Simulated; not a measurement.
InGa2N3 as one 6-atom ordering (I-4m2) on the zincblende lattice at its r2SCAN geometry, run at 2 levels of theory. Note: simulated data, non-magnetic, for a generated structure that need not be the stable one.

The PBE+SOC input:
```yaml
crystal:
  lattice:
    - [-1.6423205985, 1.6423205985, 7.0477340154]
    - [1.6423205985, -1.6423205985, 7.0477340154]
    - [1.6423205985, 1.6423205985, -7.0477340154]
  atoms:
    - { symbol: Ga, position: [0.8269440996, 0.8269440996, 0.0] }
    - { symbol: "N", position: [0.25, 0.75, 0.5] }
    - { symbol: Ga, position: [0.1730559004, 0.1730559004, 0.0] }
    - { symbol: "N", position: [0.5968631426, 0.0968631426, 0.5] }
    - { symbol: In, position: [0.5, 0.5, 0.0] }
    - { symbol: "N", position: [0.9031368574, 0.4031368574, 0.5] }
kpoints:
  mp_grid: { grid: [10, 10, 10] }
  band_path:
    path:
      - [0.0, 0.0, 0.0]
      - [0.0, 0.0, 0.5]
      - [0.25, 0.25, 0.25]
      - [0.0, 0.5, 0.0]
      - [0.5, 0.5, -0.5]
      - [0.2635755326, 0.7364244674, -0.2635755326]
      - [-0.2635755326, 0.2635755326, 0.2635755326]
      - [-0.0271510653, 0.0271510653, 0.5]
      - [0.5, 0.5, -0.0271510653]
    npoints: 1
hamiltonian:
  xc: pbe
scf:
  occupations: { method: fermi_dirac, width: 0.02 }
  n_extra_bands: 10
magnetization:
  noncollinear: true
  spin_orbit: true
output:
  forces: true
  stress: true
  eigenvalues: true
```

Main results, then, where recorded, the levels near the gap in eV from the Fermi energy (columns number the bands from 0), one row a point of the path (Γ, X, P, N, M, S, S₀, R, G):
```
Crystal: 6 atoms, lattice volume = 76.037 Å³
Symmetry: 8 space group operations + 8 with time reversal
Magnetic group: BNS 119.316 (UNI 976)
```
```
Basis set: ecut = 420 eV, 1515 PW (Γ), FFT grids on a1+a3, a2+a3, a3
k-points: 102 of 1000 (time reversal used)
SCF 1 converged in 10 iterations: F = -14319.214903 eV  dr2 = 7.21e-9
Free energy (F): -14319.214903 eV
Fermi energy:    10.181786 eV
--- Forces (eV/Å), atoms counted from 1 ---
  atom   1  Ga      0.00000      0.00000      0.02742
  atom   2  N       0.00000      0.00000      0.00000
  atom   3  Ga      0.00000      0.00000    -0.02742
  atom   4  N       0.00000      0.00000    -0.03096
  atom   5  In      0.00000      0.00000      0.00000
  atom   6  N       0.00000      0.00000      0.03096
--- Stress (GPa, compression-positive) ---
        5.261925       0.000000       0.000000
        0.000000       5.261925       0.000000
        0.000000       0.000000       5.203533
  P = ⅓ Tr σ = 5.2425 GPa (52.425 kbar)
```
```tsv
band_46	band_47	band_48	band_49	band_50	band_51	band_52	band_53	band_54	band_55	band_56	band_57	band_58	band_59
-2.130	-2.130	-0.619	-0.619	-0.365	-0.365	-0.358	-0.358	0.332	0.332	3.460	3.460	3.667	3.667
-3.602	-3.602	-3.526	-3.526	-2.978	-2.978	-2.862	-2.862	2.728	2.728	4.271	4.271	4.896	4.896
-3.386	-3.385	-3.274	-3.257	-3.226	-3.111	-2.935	-2.909	3.231	3.246	3.256	3.344	5.539	5.549
-1.692	-1.692	-1.686	-1.686	-1.353	-1.353	-0.838	-0.838	3.345	3.345	4.250	4.250	5.014	5.014
-1.409	-1.409	-1.382	-1.382	-0.871	-0.871	-0.834	-0.834	2.314	2.314	2.537	2.537	3.279	3.279
-1.768	-1.762	-1.629	-1.629	-1.591	-1.585	-0.831	-0.828	3.450	3.478	3.746	3.758	5.399	5.410
-1.768	-1.762	-1.629	-1.629	-1.591	-1.585	-0.831	-0.828	3.450	3.478	3.746	3.758	5.399	5.410
-3.575	-3.536	-3.451	-3.425	-3.007	-2.996	-2.893	-2.881	2.784	2.797	4.270	4.275	4.915	4.915
-3.575	-3.536	-3.451	-3.425	-3.007	-2.996	-2.893	-2.881	2.784	2.797	4.270	4.275	4.915	4.915
```

The PBE+SOC gap is direct at Γ: 0.69 eV.

PBE0. Against the first input these blocks differ (the band path and keys that only write files left aside):
```yaml
kpoints:
  mp_grid: { grid: [6, 6, 6] }
hamiltonian:
  xc: pbe0
scf:
  occupations: { method: fixed }
  n_extra_bands: 5
```
(magnetization left out)

```
Basis set: ecut = 420 eV, 1515 PW (Γ), FFT grids on a1−a2, a2, a1+a3
k-points: 30 of 216 (time reversal used)
SCF 1 stopped early in 4 iterations: F = -14317.137797 eV  dr2 = 1.12e-5
SCF 2 stopped early in 7 iterations: F = -14321.486111 eV  dr2 = 7.37e-6
hybrid outer 1: dexx = +3.669e-2 eV, tail = 8.98e-5 eV
SCF 3 converged in 5 iterations: F = -14321.485371 eV  dr2 = 2.83e-9
hybrid outer 2: dexx = +1.743e-6 eV, tail = 4.59e-8 eV, Δε = 3.10e-3 eV, ΔF = 5.41e-3 eV/Å
Free energy (F): -14321.485371 eV
Fermi energy:    8.677543 eV
--- Forces (eV/Å), atoms counted from 1 ---
  atom   1  Ga      0.00000      0.00000    -0.01844
  atom   2  N       0.00000      0.00000      0.00000
  atom   3  Ga      0.00000      0.00000      0.01844
  atom   4  N       0.00000      0.00000    -0.16998
  atom   5  In      0.00000      0.00000      0.00000
  atom   6  N       0.00000      0.00000      0.16998
--- Stress (GPa, compression-positive) ---
       -0.643272       0.000000       0.000000
        0.000000      -0.643272       0.000000
        0.000000       0.000000      -1.058775
  P = ⅓ Tr σ = -0.7818 GPa (-7.818 kbar)
```
```tsv
band_23	band_24	band_25	band_26	band_27	band_28	band_29
-1.983	-0.239	0.000	0.000	2.439	5.725	5.892
-3.523	-3.462	-2.817	-2.758	4.835	6.501	7.181
-3.286	-3.150	-3.008	-2.821	5.378	5.451	7.891
-1.448	-1.438	-1.080	-0.560	5.718	6.704	7.585
-1.131	-1.131	-0.555	-0.555	4.500	4.717	5.547
-1.528	-1.374	-1.338	-0.550	5.832	6.172	8.033
-1.528	-1.374	-1.338	-0.550	5.832	6.172	8.033
-3.456	-3.359	-2.842	-2.785	4.901	6.508	7.203
-3.456	-3.359	-2.842	-2.785	4.901	6.508	7.203
```

PBE0 gives a direct gap of 2.44 eV at Γ. The mean pressure at these positions is -0.8 GPa, compression counted positive. (The program warns that its thresholds are loose for a hybrid's stress.)

The hybrids run on coarser meshes, which limits their stresses and small splittings of levels.

Totals of different functionals, or with and without spin-orbit coupling, can't be compared.

Only the levels marked +SOC include spin-orbit coupling.

Cost: 5 timed runs behind this (inputs of 6 atoms) needed 9.5 s to 3.9 min of wall time each (median 62 s), on 4 threads of Arm Neoverse V1. Among them: PBE band structure, 9.5 s; PBE relaxation, 62 s; r2SCAN relaxation, 93 s; PBE0 single point, 3.9 min. Launch command: `dft run input.yaml --threads 4 --pin off --max-ram 6451MiB --backend cpu --events-out ev --progress --plain --runs-dir out`. Each time covers all that its run computed. The hosts were shared with other jobs. The program was a development build.
